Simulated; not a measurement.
Method: DFT PBE, scalar-relativistic, plane waves, PAW. Several structures of ScAl3As4 were relaxed, and the powder pattern of one of them was computed from 10° to 70° in 2θ (λ = 1.5406 Å; lines under 1 % are left out).

Cu Kα1 powder pattern (kinematic, no thermal factors).
```tsv
2θ (°)	relative intensity
13.19	2
25.64	7
26.50	57
26.56	38
28.94	100
32.63	18
37.25	13
42.56	36
45.20	61
48.39	35
53.16	8
53.20	33
54.57	16
54.67	9
54.70	3
56.86	4
59.96	3
61.36	2
63.82	10
68.37	12
68.46	3
```

Task: Which structure gives it?
A.

```cif
data_structure
_symmetry_space_group_name_H-M 'P-43m'
_symmetry_Int_Tables_number 215
_cell_length_a 5.8374
_cell_length_b 5.8374
_cell_length_c 5.8374
_cell_angle_alpha 90.000
_cell_angle_beta 90.000
_cell_angle_gamma 90.000
_cell_volume 198.91
loop_
_atom_site_label
_atom_site_type_symbol
_atom_site_symmetry_multiplicity
_atom_site_Wyckoff_symbol
_atom_site_fract_x
_atom_site_fract_y
_atom_site_fract_z
_atom_site_occupancy
Sc1 Sc 1 a 0.00000 0.00000 0.00000 1
Al1 Al 3 c 0.50000 0.50000 0.00000 1
As1 As 4 e 0.74127 0.74127 0.25873 1
```

B.

```cif
data_structure
_symmetry_space_group_name_H-M 'P3m1'
_symmetry_Int_Tables_number 156
_cell_length_a 4.0086
_cell_length_b 4.0086
_cell_length_c 13.4120
_cell_angle_alpha 90.000
_cell_angle_beta 90.000
_cell_angle_gamma 120.000
_cell_volume 186.64
loop_
_atom_site_label
_atom_site_type_symbol
_atom_site_symmetry_multiplicity
_atom_site_Wyckoff_symbol
_atom_site_fract_x
_atom_site_fract_y
_atom_site_fract_z
_atom_site_occupancy
Sc1 Sc 1 a 0.00000 0.00000 0.08572 1
Al1 Al 1 a 0.00000 0.00000 0.31813 1
Al2 Al 1 c 0.66667 0.33333 0.56521 1
Al3 Al 1 b 0.33333 0.66667 0.81230 1
As1 As 1 c 0.66667 0.33333 0.23878 1
As2 As 1 a 0.00000 0.00000 0.50101 1
As3 As 1 c 0.66667 0.33333 0.74812 1
As4 As 1 b 0.33333 0.66667 0.99373 1
```

C.

```cif
data_structure
_symmetry_space_group_name_H-M 'I-42m'
_symmetry_Int_Tables_number 121
_cell_length_a 5.8352
_cell_length_b 5.8352
_cell_length_c 11.6704
_cell_angle_alpha 90.000
_cell_angle_beta 90.000
_cell_angle_gamma 90.000
_cell_volume 397.38
loop_
_atom_site_label
_atom_site_type_symbol
_atom_site_symmetry_multiplicity
_atom_site_Wyckoff_symbol
_atom_site_fract_x
_atom_site_fract_y
_atom_site_fract_z
_atom_site_occupancy
Sc1 Sc 2 a 0.00000 0.00000 0.00000 1
Al1 Al 4 d 0.50000 0.00000 0.25000 1
Al2 Al 2 b 0.50000 0.50000 0.00000 1
As1 As 8 i 0.73877 0.26123 0.12950 1
```

Result: B. Its strongest line, at 2θ = 28.94°, has d = λ/(2 sin θ) = 3.083 Å and is the (1 0 2) reflection of the conventional P3m1 cell with a = 4.009 Å, c = 13.412 Å. The others have their strongest lines at 26.4° (A); 26.4° (C).

The cells needn't be stable.
